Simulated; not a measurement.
# Hg chain started as a zigzag: period, moment and channels by functional, part 2 of 4

How many channels does the Hg chain started as a zigzag carry, and how sure is the answer?

DFT PBE, plane waves, PAW; relaxation of a chain's period (the session's first sound run).

So far. Step 2 (The relaxed wire, level PBE, cutoff 420 eV): The cell's length comes to 3.627 Å with no moment. That is -18 % against the start, more than a small adjustment.

### 3. The wire at its relaxed period, level PBE, cutoff 420 eV

This step: DFT PBE, plane waves, PAW; channels and complex bands of a perfect chain.

At the relaxed period the Bloch states of the perfect chain are found at each energy: those that move forward count the open channels, and those that decay describe how a disturbance dies away inside the wire itself. An energy step of 0.035 eV is under the 0.039 eV that the program asks for its thermal average at 300 K.

File input.yaml:

```yaml
crystal:
  lattice:
    - [9.0, 0.0, 0.0]
    - [0.0, 7.5, 0.0]
    - [0.0, 0.0, 3.627245831]
  atoms:
    - { symbol: Hg, position: [0.331210011, 0.5, 0.0] }
    - { symbol: Hg, position: [0.668789989, 0.5, 0.5] }
kpoints:
  mp_grid: { grid: [1, 1, 23] }
  band_path: { path: ["Γ", Z], npoints: 60 }
scf:
  occupations: { method: fermi_dirac, width: 0.05 }
hamiltonian:
  xc: pbe
output:
  transmission:
    e_range: [-2, 2]
    de: 0.035
    kmesh: [1, 1]
    reduced_basis: true
    leads: [[0, 0]]
  dos: { projected: true, e_range: [-6, 4] }
  write_potential: true
  write_density: true
  volumetric_format: npy
  elf: true
```

Started as:

```bash
dft run input.yaml --threads 4 --pin off --max-ram 8192MiB --backend cpu --events-out ev --progress --plain --runs-dir out
```

Numbers of over 12 decimals in the logs are rounded to 6 here.

Output:

```text
[...]
Crystal: 2 atoms, lattice volume = 244.839 Å³
Basis set: ecut = 420 eV, 4783 PW (Γ)
Bands: 24, of which v1, the nominal top of the filled ones, is band 20 counted from 1 (19 counted from 0)
Symmetry: 8 space group operations
[...]
k-points: 12 of 23
[...]
SCF iter   1: F=—  HF=-27626.659195 eV  |F-HF|=—  |Δ(HF+E_count)|=         —  Δρ=6.34e-4  dr2=1.87e-3  ethr=1.77e-3  ⟨swp⟩=6.2  Hψ=1244  notcnv=0
[...]
SCF iter   6: F=-27626.660131 eV  HF=-27626.660131 eV  |F-HF|=3.52e-8  |Δ(HF+E_count)|=   9.58e-9  Δρ=1.71e-6  dr2=6.76e-9  ethr=2.50e-10  ⟨swp⟩=3.8  Hψ=810  notcnv=0
SCF 1 converged in 6 iterations: F = -27626.660131 eV  dr2 = 6.76e-9
[...]
NSCF: frozen V_eff on 61 k-points
transmission: 5 of 30 steps passed
transmission: 10 of 30 steps passed
[...]
transmission: 30 of 30 steps passed
WARN: The output density's exchange-correlation potential varies sharply where the density is thin. Do not read a vacuum level from v_tot or v_xc, or from such a field of the output density. On a cell that repeats whose density bears no net charge and no dipole along the vacuum's axis use v_es (v_loc + v_h of the components); under efield.dipole_correction with no amplitude use v_es + v_field, which holds any externa [...]
Second SCF, for the conductance: iteration 1, dr2 8.352e-9 eV
Second SCF, for the conductance: iteration 2, dr2 1.201e-9 eV
transmission: 5 of 30 steps passed
transmission: 10 of 30 steps passed
[...]
transmission: 30 of 30 steps passed
SCF converged after 6 iterations
Free energy (F): -27626.660131 eV
[...]
Internal energy: -27626.660131 eV  (E = F + TS)
E sigma→0 (E₀):  -27626.660131 eV
Fermi energy:    -0.478014 eV
[...]
--- Band table (eV; the first three rows and the last of 12) ---
  k-point 0: bands = [... 16 lower, -6.1960, -6.0706, -4.8708, -3.1694, 1.0185, 1.3897, 2.9969, 3.3375]
  k-point 1: bands = [... 16 lower, -6.2005, -6.0762, -4.8512, -3.1526, 1.0455, 1.4151, 3.0198, 3.3577]
  k-point 2: bands = [... 16 lower, -6.2134, -6.0914, -4.7919, -3.1019, 1.1260, 1.4907, 3.0880, 3.4182]
  k-point 11: bands = [... 16 lower, -6.0823, -6.0690, -2.3995, -2.1186, 1.1696, 1.4206, 3.8682, 4.0610]
--- Transmission ---
  basis      : 595 plane waves across, 5 finite elements along
  points     : 1, standing for a mesh of 1 x 1
  filling    : by a second SCF (2 iterations) under fermi_dirac of width 0.025852 eV on a mesh of 1 x 1 x 42, whose Fermi level is -0.478123 eV
  energies   : 115 from -2.000000 to 1.990000 eV about the Fermi level, 0.035000 eV apart; the leads are filled to 0.000000 eV, and channels, transmission and decay are at -0.005000 eV
  crystal 0  : Hg2, at the sites [0, 0], period 3.6272 Å: whole cells are its period
    offset         : up to 0.0000 Å between an atom of the period and one for which it stands
    filled         : 0.0 meV over the level at which it is neutral
    channels       : 0.000000e0 a spin
    conductance    : 2.2990e-11 S/m² at 300 K; may be off by some 0.4 % by where its bands' edges are placed, 0.0 % from the distance to neutral
    slowest decay  : 0.1968 /Å at (0.0000, 0.0000)
```

Run time: 75 s. Hardware: 4 threads of Arm Neoverse V2, shared host; peak memory 0.73 GiB.

Numbers from this step:

```yaml
channels_at_the_energy_nearest_the_fermi_level_one_spin: 0
conductance_of_the_lead_as_this_run_defines_it: 2.00e-25 G₀
slowest_decay_in_the_lead_at_the_energy_nearest_the_fermi_level: 0.1968 Å⁻¹
band_gap: 2.997 eV
```

The open channels of the lead, one spin by energy, zero at the Fermi level:

```
energy (eV)  open channels of the lead, one spin
     -2.000                                    2
     -1.895                                    2
     -1.790                                    2
     -1.685                                    2
     -1.615                                    2
     -1.510                                    2
     -1.405                                    0
     -1.300                                    0
     -1.195                                    0
     -1.090                                    0
     -0.985                                    0
     -0.915                                    0
     -0.810                                    0
     -0.705                                    0
     -0.600                                    0
     -0.495                                    0
     -0.390                                    0
     -0.285                                    0
     -0.215                                    0
     -0.110                                    0
     -0.005                                    0
      0.100                                    0
      0.205                                    0
      0.310                                    0
      0.415                                    0
      0.485                                    0
      0.590                                    0
      0.695                                    0
      0.800                                    0
      0.905                                    0
      1.010                                    0
      1.115                                    0
      1.185                                    0
      1.290                                    0
      1.395                                    0
      1.500                                    1
      1.605                                    1
      1.710                                    3
      1.815                                    3
      1.885                                    4
```

The slowest values at each energy, most degenerate partners merged, listed up to 1.5 1/Å. Im kz of the slowest decaying states against energy, zero at the Fermi level:

```
energy (eV)  decay 1 (Å⁻¹)  decay 2 (Å⁻¹)  decay 3 (Å⁻¹)  decay 4 (Å⁻¹)
     -2.000          0.734          0.788          0.895           1.15
     -1.790          0.721          0.777          0.890           1.14
     -1.615          0.708          0.766          0.885           1.14
     -1.405         0.0783          0.692          0.752          0.878
     -1.195          0.132          0.674          0.735          0.869
     -0.985          0.160          0.654          0.717          0.859
     -0.810          0.176          0.636          0.701          0.850
     -0.600          0.188          0.612          0.679          0.838
     -0.390          0.195          0.586          0.656          0.825
     -0.215          0.197          0.562          0.634          0.813
     -0.005          0.197          0.531          0.607          0.797
      0.205          0.193          0.497          0.576          0.780
      0.415          0.186          0.458          0.543          0.762
      0.590          0.177          0.422          0.512          0.745
      0.800          0.164          0.373          0.472          0.724
      1.010          0.145          0.314          0.426          0.701
      1.185          0.125          0.253          0.382          0.681
      1.395         0.0916          0.145          0.320          0.654
      1.605         0.0135          0.240          0.626          0.781
      1.815          0.108          0.594          0.743          0.974
```

Electronic bands along the path, in eV, zero at the Fermi level:

```
  point  band 17  band 18  band 19  band 20  band 21  band 22  band 23  band 24
      Γ    -5.72    -5.59    -4.39    -2.69     1.50     1.87     3.47     3.82
halfway    -5.74    -5.68    -3.70    -2.13     2.34     2.67     3.85     4.16
      Z    -5.60    -5.60    -1.77    -1.77     1.75     1.75     4.49     4.49
```

ELF in the ca plane at fractional y = 0.500, with atoms of Hg within 0.2 Å of it. It is the smooth field of the valence electrons, not physical close to the nuclei.

Ten even steps from '0' (0.00) to '9' (0.77), each cell a mean:
```
00000000000000
00001122211000
00123344433200
00234444444310
01344444444421
01344555554431
12445667665432
12456689865432
12345678765431
01344566654421
01123444443210
21111223221111
43321111111234
55443210123455
76654311234566
98654321244668
87654311244567
66544311234556
55444310134445
44443200123444
44432100013444
33221000001233
00000000000000
00000000000000
```
Columns run along c (3.6 Å), rows up along a (9.0 Å). Atoms in or near the plane, at fractional coordinates: Hg at (0.00, 0.33), Hg at (0.50, 0.67).

Valence density in the ca plane at fractional y = 0.500, with atoms of Hg within 0.2 Å of it. It is the smooth field of the valence electrons, not physical close to the nuclei.

Ten steps, logarithmic in the rise over the least value, from '0' (0 e/Å³) to '9' (16 e/Å³), each cell a mean:
```
00000000000000
00000000000000
00000000000000
00000000000000
00001222211000
00123456542100
00135788864210
01246899986311
01135799875210
00123567653210
00012233321100
00001111111000
22110000001112
55421000011345
88642100012578
99853100123689
99753100123689
76532100012467
43211000001233
11100000000011
00000000000000
00000000000000
00000000000000
00000000000000
```
Columns run along c (3.6 Å), rows up along a (9.0 Å). Atoms in or near the plane, at fractional coordinates: Hg at (0.00, 0.33), Hg at (0.50, 0.67).

Electrostatic potential energy in the ca plane at fractional y = 0.500, with atoms of Hg within 0.2 Å of it. With pseudopotentials it is smooth inside the atoms' cores, unlike the true potential.

Values in eV, 24 rows by 14 columns, each cell a mean:
```
  4   4   4   4   4   4   4   4   4   4   4   4   4   4
  4   4   4   4   4   3   3   3   3   4   4   4   4   4
  4   4   3   3   3   3   3   3   3   3   3   3   4   4
  3   3   3   3   3   2   2   2   2   2   3   3   3   3
  3   3   3   2   0  -2  -4  -4  -3  -1   1   2   3   3
  3   3   2  -1  -7 -17 -26 -28 -24 -14  -5   0   2   3
  3   2   0  -8 -24 -40 -45 -46 -44 -37 -20  -4   0   2
  2   1  -2 -14 -34 -45 -44 -42 -45 -44 -30  -8   0   2
  2   2  -1 -11 -30 -44 -45 -45 -46 -41 -25  -6   0   2
  3   2   1  -3 -12 -27 -36 -38 -34 -23 -10  -1   1   2
  3   3   2   1  -1  -5  -9 -10  -8  -4  -1   1   2   3
  2   2   2   2   2   1   1   0   1   1   2   2   2   2
 -3  -2  -1   1   2   2   3   3   2   2   2   0  -1  -3
-25 -21 -13  -4   0   2   3   3   2   1  -1  -6 -15 -22
-45 -44 -36 -17  -4   0   2   3   2   0  -6 -23 -39 -44
-42 -45 -45 -28  -9  -1   2   2   1  -2 -12 -35 -46 -44
-44 -46 -43 -25  -7   0   2   2   2  -1 -10 -32 -44 -45
-40 -37 -26 -10  -2   1   3   3   2   1  -3 -15 -29 -38
-13 -10  -5  -1   1   2   3   3   3   2   1  -2  -6 -11
  0   1   1   2   3   3   3   3   3   3   3   2   1   0
  3   3   3   3   3   3   4   4   4   3   3   3   3   3
  3   3   3   3   4   4   4   4   4   4   4   3   3   3
  4   4   4   4   4   4   4   4   4   4   4   4   4   4
  4   4   4   4   4   4   4   4   4   4   4   4   4   4
```
Columns run along c (3.6 Å; values clipped at the 3rd and 97th percentile), rows up along a (9.0 Å). Atoms in or near the plane, at fractional coordinates: Hg at (0.00, 0.33), Hg at (0.50, 0.67).

By hand: a barrier of this wire, of length L, would pass T ∝ exp(−2κL) at this energy; with κ = 0.197 Å⁻¹ one decade takes ln 10 / (2κ) = 5.85 Å.

At the computed energy nearest the Fermi level there are 0 channels a spin, and the thermal average gives 2.0e-25 G₀; the gap is 3.00 eV.

### 4. Relaxation of atoms and period, cutoff 500 eV

This step: DFT r2SCAN, plane waves, PAW; relaxation of a chain's period.

The relaxation is repeated under another functional. r2SCAN also reads the kinetic-energy density; it often gives larger moments and wider gaps than PBE, at a higher cost. Against the first PBE run of this kind, the cutoff is 500 eV against 420.

File input.yaml:

```yaml
crystal:
  lattice:
    - [9.0, 0.0, 0.0]
    - [0.0, 7.5, 0.0]
    - [0.0, 0.0, 4.4288651258]
  atoms:
    - { symbol: Hg, position: [0.434586962, 0.5, 0.0], spin: 0.5 }
    - { symbol: Hg, position: [0.565413038, 0.5, 0.5], spin: 0.5 }
magnetization:
  spin_polarized: true
kpoints:
  mp_grid: { grid: [1, 1, 19] }
scf:
  occupations: { method: fermi_dirac, width: 0.05 }
hamiltonian:
  xc: r2scan
relax:
  cell: { fix: [a, b, alpha, beta, gamma] }
  max_steps: 60
```

Output:

```text
[...]
Crystal: 2 atoms, lattice volume = 298.948 Å³
Basis set: ecut = 500 eV, 7563 PW (Γ), exchange–correlation on 288×240×144 points (64 copies of the dense FFT grid, shifted against one another)
Bands: 25, of which v1, the nominal top of the filled ones, is band 20 counted from 1 (19 counted from 0)
Symmetry: 8 space group operations
[...]
0.000000      -0.123319       0.000000
        0.000000       0.000000      -0.011231
  P = ⅓ Tr σ = 0.0382 GPa (0.382 kbar)
--- Relaxed structure (12 steps of the walk, 12 accepted, 1 SCFs on fresh bases) ---
[...]
cell:  # Å, volume = 228.6850 Å³
    - [9.0, 0.0, 0.0]
    - [0.0, 7.5, 0.0]
    - [0.0, 0.0, 3.387926]
  atoms:
    - { symbol: Hg, position: [0.338701, 0.5, 0.0] }
    - { symbol: Hg, position: [0.661299, 0.5, 0.5] }
[key lines of the parts left out:]
SCF converged after 8 iterations
Magnetization: 0.0000 μB (20.0000 up, 20.0000 down)
Free energy (F): -27655.011294 eV
Fermi energy:    -0.067619 eV
```

The job ended after 2.2 min (4 threads; peak memory 1.3 GiB).

Relaxation path:

```
step  energy less that of the first step (eV)  largest force component (eV/Å)  pressure (GPa)  volume (Å³)
   1                                   0.0000                          2.5460            2.51       298.95
   2                                  -0.8107                          0.9867            0.82       305.92
   3                                  -1.0364                          0.3967            0.28       300.69
   4                                  -1.1091                          0.1143            0.05       293.04
   5                                  -1.1345                          0.0305           -0.08       278.10
   6                                  -1.1536                          0.0368           -0.08       263.15
   7                                  -1.1590                          0.0641           -0.10       256.22
   8                                  -1.1808                          0.0484           -0.06       241.27
   9                                  -1.1918                          0.0073            0.07       226.74
  10                                  -1.1916                          0.0050            0.04       230.35
  11                                  -1.1918                          0.0107            0.04       228.76
  12                                  -1.1919                          0.0009            0.05       228.69
 13*                                  -1.1898                          0.0010            0.04       228.69
```

Relaxation steps marked * repeat the geometry before them on a plane-wave basis chosen anew for their cell, so energy and pressure can jump there.

Forces are held to the 8 operations that the run works with; a distortion that breaks them can't arise in this run.

```
cell as run  before  after   change
      c (Å)   4.429  3.388  -23.5 %
```

The atoms that moved most (Å, along periodic axes as changes of fractional coordinates times the final cell, across vacuum about the mean position):

```
atom      dx     dy     dz  length
 Hg1  -0.863  0.000  0.000   0.863
 Hg2   0.863  0.000  0.000   0.863
```

Final coordinates:

```xyz
2
Lattice="9.0000 0.0000 0.0000 0.0000 7.5000 0.0000 0.0000 0.0000 3.3879" Properties=species:S:1:pos:R:3
Hg    3.0483    3.7500    0.0000
Hg    5.9517    3.7500    1.6940
```

The cell's length comes to 3.388 Å, -6.6 % against the first run, with no moment. That is -24 % against the start, more than a small adjustment.

### 5. The wire at its relaxed period, level r2SCAN, cutoff 500 eV

This step: DFT r2SCAN, plane waves, PAW; channels and complex bands of a perfect chain.

The channels are counted again under r2SCAN, at the period that it gave. Its window is narrower, to save time.

File input.yaml:

```yaml
crystal:
  lattice:
    - [9.0, 0.0, 0.0]
    - [0.0, 7.5, 0.0]
    - [0.0, 0.0, 3.3879261745]
  atoms:
    - { symbol: Hg, position: [0.338700719, 0.5, 0.0] }
    - { symbol: Hg, position: [0.661299281, 0.5, 0.5] }
kpoints:
  mp_grid: { grid: [1, 1, 24] }
  band_path: { path: ["Γ", Z], npoints: 60 }
scf:
  occupations: { method: fermi_dirac, width: 0.05 }
hamiltonian:
  xc: r2scan
output:
  transmission:
    e_range: [-0.7, 0.7]
    de: 0.035
    kmesh: [1, 1]
    reduced_basis: true
    leads: [[0, 0]]
  dos: { projected: true, e_range: [-6, 4] }
```

Output:

```text
[...]
Crystal: 2 atoms, lattice volume = 228.685 Å³
Basis set: ecut = 500 eV, 5819 PW (Γ), exchange–correlation on 288×240×100 points (64 copies of the dense FFT grid, shifted against one another)
Bands: 24, of which v1, the nominal top of the filled ones, is band 20 counted from 1 (19 counted from 0)
Symmetry: 8 space group operations
[...]
k-points: 13 of 24
[...]
points     : 1, standing for a mesh of 1 x 1
[...]
crystal 0  : Hg2, at the sites [0, 0], period 3.3879 Å: whole cells are its period
[...]
channels       : 0.000000e0 a spin
    conductance    : none, crystal 0 has no channel at the energies, or these end too early or step too widely for 300 K: set another output.transmission.e_range or a lower de, or, where they end at an eighth of basis.ecutwfc, a higher one
    slowest decay  : 0.1581 /Å at (0.0000, 0.0000)
[key lines of the parts left out:]
SCF converged after 7 iterations
Free energy (F): -27655.011292 eV
Fermi energy:    -0.070894 eV
```

Elapsed: 97 s, on 4 threads; peak memory 1.1 GiB.

The open channels of the lead, one spin stays at 0 for energy from -0.7 to 0.7 eV.

At the computed energy nearest the Fermi level there are 0 channels a spin; the gap is 2.80 eV.

(Continued in part 3 of 4.)

[Logs are printed without paths, hosts, clocks, repeated set-up lines and the standing remarks that a program may print on its own settings, such as how far it seeks lower states.]

[Hosts, paths, dates, database ids (printed as entryN), source tags and the programs' standing remarks are cut or masked in the printed files.]
